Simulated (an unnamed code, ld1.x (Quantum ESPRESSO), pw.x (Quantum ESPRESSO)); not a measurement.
# From atom to crystal: RRKJ potential for C (Z = 6)

carbon, norm-conserving RRKJ (Kleinman–Bylander form), made with ld1.x (Quantum ESPRESSO) 7.5 (LDA (PW92), scalar-relativistic). Core [He], reference 2s2 2p2. Waves: 2s (bound): rc 1.05 bohr; 2p (bound): rc 1.85 bohr; 3d channel at 0.15 Ry: rc 1.80 bohr. Local part: all-electron potential smoothed inside 1.05 bohr (lloc = -1). Core correction: a·sin(br)/r model core, default radius (core density twice the valence density).

Atomic tests: cutoffs needed: 50 Ry and 80 Ry (the cutoffs (Ry, on a coarse ladder) from which the occupation-weighted sum of valence levels, in a spherical-Bessel basis at the reference potential, stays within 10 and 1 mRy of its value at 400 Ry); ghost test: no extra level below or beside the all-electron valence levels (s, p, d, f tested) (spherical-Bessel basis up to 400 Ry, 20 bohr box); largest excitation error: +487 meV (all-electron minus pseudo) for 2s1 2p0, out of 7 test configurations.

Crystal test: bcc C in pw.x 7.5, no spin, 18³ k-points, Fermi–Dirac smearing 0.01 Ry, cutoffs 100/400 Ry. The lattice is a test structure that the element need not adopt, and mesh and smearing are coarse.

pw.x input:

```
&control
  calculation='scf', prefix='x', pseudo_dir='./', outdir='./tmp', tstress=.true., disk_io='none'
/
&system
  ibrav=0, nat=1, ntyp=1, ecutwfc=100, ecutrho=400, nbnd=9,
  occupations='smearing', smearing='fd', degauss=0.01
/
&electrons
  conv_thr=1e-09, mixing_beta=0.4, electron_maxstep=70
/
ATOMIC_SPECIES
C 1.0 C.UPF
CELL_PARAMETERS angstrom
  -1.15692109 1.15692109 1.15692109
  1.15692109 -1.15692109 1.15692109
  1.15692109 1.15692109 -1.15692109
ATOMIC_POSITIONS crystal
C 0.0000 0.0000 0.0000
K_POINTS automatic
18 18 18 0 0 0
```

```bash
pw.x < C.scf.in > C.scf.out
```

Problem. How does the run end?

Solution. It converges; the pressure is 5.12 GPa against 4.60 GPa from all-electron LAPW.  The log shows:

```
Message from routine setup:
     using ibrav=0 with symmetry is DISCOURAGED, use correct ibrav instead
     lattice parameter (alat)  =       3.7867  a.u.
     unit-cell volume          =      41.7992 (a.u.)^3
     number of electrons       =         4.00
     number of Kohn-Sham states=            9
     kinetic-energy cutoff     =     100.0000  Ry
     charge density cutoff     =     400.0000  Ry
     scf convergence threshold =      1.0E-09
     Exchange-correlation= PW
     number of k points=   195  Fermi-Dirac smearing, width (Ry)=  0.0100
     iteration #  1     ecut=   100.00 Ry     beta= 0.40
     total energy              =     -12.03389454 Ry
     estimated scf accuracy    <       0.00060929 Ry
     iteration #  2     ecut=   100.00 Ry     beta= 0.40
     total energy              =     -12.03393863 Ry
     estimated scf accuracy    <       0.00022292 Ry
     iteration #  3     ecut=   100.00 Ry     beta= 0.40
     total energy              =     -12.03393990 Ry
     estimated scf accuracy    <       0.00000019 Ry
     iteration #  4     ecut=   100.00 Ry     beta= 0.40
     total energy              =     -12.03393992 Ry
     estimated scf accuracy    <          1.9E-09 Ry
     iteration #  5     ecut=   100.00 Ry     beta= 0.40
     the Fermi energy is    12.7578 ev
!    total energy              =     -12.03393992 Ry
     estimated scf accuracy    <          4.4E-10 Ry
     smearing contrib. (-TS)   =      -0.00156421 Ry
     The total energy is F=E-TS. E is the sum of the following terms:
     one-electron contribution =       5.35945538 Ry
     hartree contribution      =       0.28407247 Ry
     xc contribution           =      -4.35918268 Ry
     ewald contribution        =     -13.31672090 Ry
     convergence has been achieved in   5 iterations
          total   stress  (Ry/bohr**3)                   (kbar)     P=       51.15
     Message from routine punch:
     Nothing written, as per user request (disk_io='none')
```

Cost: one of the runs behind this took 1.8 s (wall time) on one thread of Intel Xeon Platinum 8488C. The machine was shared, so the time is rough.
